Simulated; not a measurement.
Level of theory: DFT PBE, scalar-relativistic, plane waves, PAW. Settings: cutoff 420 eV, Γ-centred meshes spaced at most about 0.3 Å⁻¹ (2π included), Gaussian smearing. No spin polarisation.

These are static total energies at zero pressure.

Task: Which of these relaxed structures of Mg2BeS3 is the lowest in energy?
A.

```cif
data_structure
_symmetry_space_group_name_H-M 'P-3m1'
_symmetry_Int_Tables_number 164
_cell_length_a 3.5489
_cell_length_b 3.5489
_cell_length_c 8.7968
_cell_angle_alpha 90.000
_cell_angle_beta 90.000
_cell_angle_gamma 120.000
_cell_volume 95.95
loop_
_atom_site_label
_atom_site_type_symbol
_atom_site_symmetry_multiplicity
_atom_site_Wyckoff_symbol
_atom_site_fract_x
_atom_site_fract_y
_atom_site_fract_z
_atom_site_occupancy
Mg1 Mg 2 d 0.33333 0.66667 0.67499 1
Be1 Be 1 a 0.00000 0.00000 0.00000 1
S1 S 2 d 0.33333 0.66667 0.14385 1
S2 S 1 b 0.00000 0.00000 0.50000 1
```

B.

```cif
data_structure
_symmetry_space_group_name_H-M 'Cmc2_1'
_symmetry_Int_Tables_number 36
_cell_length_a 11.5969
_cell_length_b 6.6910
_cell_length_c 6.1337
_cell_angle_alpha 90.000
_cell_angle_beta 90.000
_cell_angle_gamma 90.000
_cell_volume 475.95
loop_
_atom_site_label
_atom_site_type_symbol
_atom_site_symmetry_multiplicity
_atom_site_Wyckoff_symbol
_atom_site_fract_x
_atom_site_fract_y
_atom_site_fract_z
_atom_site_occupancy
Mg1 Mg 8 b 0.66147 0.17262 0.99836 1
Be1 Be 4 a 0.00000 0.84402 0.49547 1
S1 S 8 b 0.85006 0.68395 0.59682 1
S2 S 4 a 0.00000 0.13090 0.64618 1
```

Result: B. The other, A, lies 205 meV/atom higher. Forms: B Cmc2_1; A P-3m1. Counting S atoms around Be and Mg (those within 1.25 times the shortest such distance or 1.15 times the sum of covalent radii, 1.27 where that leaves under three; the shortest distance is added where it exceeds 1.18 times the sum of covalent radii): B has Mg 4, Be 4; A has Mg 6, Be 6 from 2.4 Å. Both come from invented guesses.

Cells relaxed within their symmetry can be saddle points. Some types were kept out of the candidates beforehand, so the set may lack a known form.
